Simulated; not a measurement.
Input

```yaml
crystal:
  lattice:
    - [3.2667420713, 0.0, 0.0]
    - [-1.6333710356, 2.8290816213, 0.0]
    - [0.0, 0.0, 5.233191884]
  atoms:
    - { symbol: Zr, position: [0.3333333333, 0.6666666667, 0.25] }
    - { symbol: Zr, position: [0.6666666667, 0.3333333333, 0.75] }
hamiltonian:
  xc: b3lyp
  pseudopotentials:
    kind: paw
    paw:
      Zr: "pseudopotentials/Zr.paw"
basis:
  ecutwfc: 420
  fft_grid_basis: typed
kpoints:
  mp_grid: { grid: [6, 6, 3], shift: [0, 0, 0] }
magnetization:
  spin_polarized: false
scf:
  occupations: { method: fermi_dirac, width: 0.1 }
```

Output

```
Engine: dft, x86_64-unknown-linux-gnu
Pseudopotentials: kind: paw
Pseudopotential: Zr, paw, valence charge 12, recommended cutoff 420 eV (normal) 
Functional definition: B3LYP
  parameter a0 = 0.2
  parameter ax = 0.72
  parameter ac = 0.81
  exchange = (1 - a0 - ax)*slater_x + ax*b88_x + a0*exact_x
  correlation = (1 - ac)*vwn_rpa_c + ac*lyp_c
Crystal: 2 atoms, lattice volume = 48.365 Å³
Basis set: ecut = 420 eV, 965 PW (Γ), exchange–correlation on 48×48×72 points (8 copies of the dense FFT grid, shifted against one another)
Bands: 16, of which v1, the nominal top of the filled ones, is band 12 counted from 1 (11 counted from 0)
Symmetry: 24 space group operations
Space group: P63/mmc (ITA 194), of the structure as read, at distance tolerance 3.6e-5 Å
k-points: 14 of 108
Non-local potential: Zr, projectors of the file, l = 0: 3, l = 1: 2, l = 2: 2, l = 3: 2
PAW form: soft (Blöchl's): semilocal exchange-correlation on the pseudo side does not see the compensation charge
PAW frozen core: Zr, regenerated for the run's functional, and the local potential with it (the file was generated under x = pbe(κ = 0.804, μ = 0.2195149727645171), c = pbe(β = 0.06672455060314922))
PAW one-centre angular grid: Zr, 590 points (default); XC on 64 Gauss nodes
Initial density: superposition of atomic densities (neutral atoms: chi_scale 0, normalization atom), corrected by the library's trained network
Initial wavefunctions: pseudopotential atomic-orbital guess
Functional: x = 0.1 slater + 0.9 b88, c = 0.19 vwn_rpa + 0.81 lyp, warm-up for x = 0.08 slater + 0.72 b88 + 0.2 exact, c = 0.19 vwn_rpa + 0.81 lyp
SCF iter   1: F=—  HF=-8386.369785 eV  |F-HF|=—  |Δ(HF+E_count)|=         —  Δρ=6.53e-3  dr2=2.52e-2  ethr=1.77e-3  ⟨swp⟩=5.2  Hψ=875  notcnv=0
SCF iter   2: F=—  HF=-8386.366643 eV  |F-HF|=—  |Δ(HF+E_count)|=   3.14e-3  Δρ=4.10e-3  dr2=1.05e-2  ethr=1.05e-4  ⟨swp⟩=2.4  Hψ=429  notcnv=0
iter 3 solved again at ethr=1.26e-6 eV; its pass at ethr=4.38e-5 eV (dr2=3.02e-4 eV) is discarded
SCF iter   3: F=—  HF=-8386.365604 eV  |F-HF|=—  |Δ(HF+E_count)|=   1.04e-3  Δρ=9.89e-4  dr2=3.13e-4  ethr=1.26e-6  ⟨swp⟩=3.8  Hψ=1094  notcnv=0
SCF iter   4: F=—  HF=-8386.365537 eV  |F-HF|=—  |Δ(HF+E_count)|=   6.67e-5  Δρ=3.98e-4  dr2=1.01e-4  ethr=1.26e-6  ⟨swp⟩=3.2  Hψ=613  notcnv=0
SCF iter   5: F=—  HF=-8386.365517 eV  |F-HF|=—  |Δ(HF+E_count)|=   2.08e-5  Δρ=1.46e-4  dr2=1.32e-5  ethr=4.20e-7  ⟨swp⟩=3.0  Hψ=467  notcnv=0
SCF iter   6: F=—  HF=-8386.365514 eV  |F-HF|=—  |Δ(HF+E_count)|=   2.92e-6  Δρ=1.69e-5  dr2=1.28e-7  ethr=5.48e-8  ⟨swp⟩=3.5  Hψ=583  notcnv=0
SCF iter   7: F=—  HF=-8386.365514 eV  |F-HF|=—  |Δ(HF+E_count)|=   2.60e-8  Δρ=3.28e-6  dr2=5.01e-9  ethr=5.35e-10  ⟨swp⟩=4.6  Hψ=571  notcnv=0
SCF iter   8: F=-8386.365514 eV  HF=-8386.365514 eV  |F-HF|=1.62e-10  |Δ(HF+E_count)|=   3.05e-9  Δρ=1.38e-6  dr2=4.30e-10  ethr=2.09e-11  ⟨swp⟩=4.2  Hψ=610  notcnv=0
SCF 1 converged in 8 iterations: F = -8386.365514 eV  dr2 = 4.30e-10
Initial density: handed on by an earlier stage of this run
Initial wavefunctions: those handed on with the density
Functional: x = 0.08 slater + 0.72 b88 + 0.2 exact, c = 0.19 vwn_rpa + 0.81 lyp
Frozen-core exchange: fock
iter 1 solved again at ethr=1.38e-4 eV; its pass at ethr=1.00e-1 eV (dr2=3.31e-2 eV) is discarded
SCF iter   1: F=—  HF=-8390.117951 eV  |F-HF|=—  |Δ(HF+E_count)|=         —  Δρ=7.80e-3  dr2=5.93e-2  ethr=1.38e-4  ⟨swp⟩=3.9  Hψ=1024  notcnv=0
SCF iter   2: F=—  HF=-8390.150192 eV  |F-HF|=—  |Δ(HF+E_count)|=   3.22e-2  Δρ=5.89e-3  dr2=2.97e-2  ethr=1.38e-4  ⟨swp⟩=2.0  Hψ=401  notcnv=0
SCF iter   3: F=—  HF=-8390.154686 eV  |F-HF|=—  |Δ(HF+E_count)|=   4.49e-3  Δρ=2.03e-3  dr2=2.08e-3  ethr=9.30e-5  ⟨swp⟩=3.1  Hψ=572  notcnv=0
SCF iter   4: F=—  HF=-8390.155618 eV  |F-HF|=—  |Δ(HF+E_count)|=   9.32e-4  Δρ=6.01e-4  dr2=2.73e-4  ethr=6.62e-6  ⟨swp⟩=3.4  Hψ=467  notcnv=0
SCF iter   5: F=-8390.155893 eV  HF=-8390.155896 eV  |F-HF|=3.34e-6  |Δ(HF+E_count)|=   2.78e-4  Δρ=1.87e-4  dr2=4.13e-5  ethr=6.46e-7  ⟨swp⟩=3.6  Hψ=484  notcnv=0
SCF 2 stopped early in 5 iterations: F = -8390.155893 eV  dr2 = 4.13e-5
hybrid outer 1: dexx = +8.182e-2 eV, tail = 9.70e-5 eV
Frozen-core exchange: fock
SCF iter   1: F=—  HF=-8390.155937 eV  |F-HF|=—  |Δ(HF+E_count)|=         —  Δρ=8.00e-5  dr2=8.88e-6  ethr=2.02e-6  ⟨swp⟩=5.2  Hψ=561  notcnv=0
SCF iter   2: F=—  HF=-8390.155957 eV  |F-HF|=—  |Δ(HF+E_count)|=   2.04e-5  Δρ=4.91e-5  dr2=3.09e-6  ethr=6.90e-9  ⟨swp⟩=4.1  Hψ=640  notcnv=0
SCF iter   3: F=—  HF=-8390.155966 eV  |F-HF|=—  |Δ(HF+E_count)|=   9.06e-6  Δρ=1.93e-5  dr2=1.57e-7  ethr=2.99e-9  ⟨swp⟩=3.8  Hψ=630  notcnv=0
SCF iter   4: F=-8390.155966 eV  HF=-8390.155966 eV  |F-HF|=1.27e-8  |Δ(HF+E_count)|=   6.25e-9  Δρ=6.33e-6  dr2=1.94e-8  ethr=6.01e-10  ⟨swp⟩=3.9  Hψ=622  notcnv=0
SCF 3 converged in 4 iterations: F = -8390.155966 eV  dr2 = 1.94e-8
hybrid outer 2: dexx = +6.458e-5 eV, tail = 5.12e-8 eV, Δε = 2.24e-2 eV (about 6.21e-4 eV left of the loop's levels)
hybrid SCF converged: 2 outer / 9 inner (+8 warm-up), last move |dexx| = 6.46e-5 eV, tail = 5.12e-8 eV
Stability not checked: this state was not tested for a lower state beside it, because the functional holds exact exchange (a hybrid, or Hartree-Fock), whose exchange loop this test does not read (fock_operator; see scf.lower_state_search)
Free energy (F): -8390.155966 eV
Frozen-core exchange: fock
Harris-Foulkes:  -8390.155966 eV  (|F-HF|=1.27e-8)
Internal energy: -8390.124909 eV  (E = F + TS)
E sigma→0 (E₀):  -8390.140438 eV
Entropy (-TS):   -0.031057 eV (-15.529 meV/atom)
Fermi energy:    13.809544 eV
--- Per-component energies (eV) ---
  E_band       = -247.249423
  E_kinetic    = 663.332990
  E_local      = -1286.111336  (includes V_loc(G=0)·N_el)
  E_nonlocal   = 159.885182
  E_hartree    = 396.453291
  E_xc         = -262.130653
  E_vxc        = -307.936078  (∫ρ·V_xc dr)
  E_exx        = -57.160872  (= α·E_x^exact, valence–valence)
  E_paw        = -5933.136536  (= ΣΔE_a)
  E_vpaw       = -155.009714  (= ΣTr[D̂ρ^β])
  E_aug_tail   = 0.000051  (compensation charges beyond the density's cutoff)
  E_ewald      = -2070.834162
  E_core_change = -0.422864  (= ΣΔE_core)
  E_smearing   = -0.031057  (= −TS)
  E_closure    = -0.000000  (closes the sum)
  Σ components = -8390.155966   (vs F -8390.155966, Δ=0.00e0)
--- Band table (eV; the first three rows and the last of 14) ---
  k-point 0: bands = ["-38.6217", "-38.4802", "-16.0185", "-15.1369", "-15.1369", "-15.0540", "-15.0062", "-15.0062", "7.0495", "10.0687", "14.6973", "15.0305", "15.0305", "15.2693", "15.8692"]
  k-point 1: bands = ["-38.5869", "-38.5156", "-15.7873", "-15.3098", "-15.1041", "-15.1041", "-15.0389", "-15.0389", "7.9755", "9.7273", "13.5200", "14.5395", "14.8883", "14.8883", "15.3201"]
  k-point 2: bands = ["-38.5933", "-38.4685", "-15.9354", "-15.3083", "-15.1882", "-15.1825", "-15.0871", "-15.0291", "7.8446", "10.7317", "13.2202", "13.4918", "15.2315", "15.7802", "15.9087"]
  k-point 13: bands = ["-38.4601", "-38.4601", "-15.7355", "-15.7355", "-15.6077", "-15.4520", "-15.2260", "-15.2260", "11.7528", "11.9667", "11.9667", "12.2066", "13.4296", "13.4296", "16.0310"]
  guard bands above this table: 1 of the run's 16 bands, where the rule asks 2: the bands that hold charge and the lowest empty level above them stay in the table. The solve was not asked for them (output.publish_guard_bands: true or output.eigenvalues: true publishes all)
```

The run behind this (2 atoms in its input) took 2.7 s (wall time) on 4 threads (processor not recorded). The program was a development build.
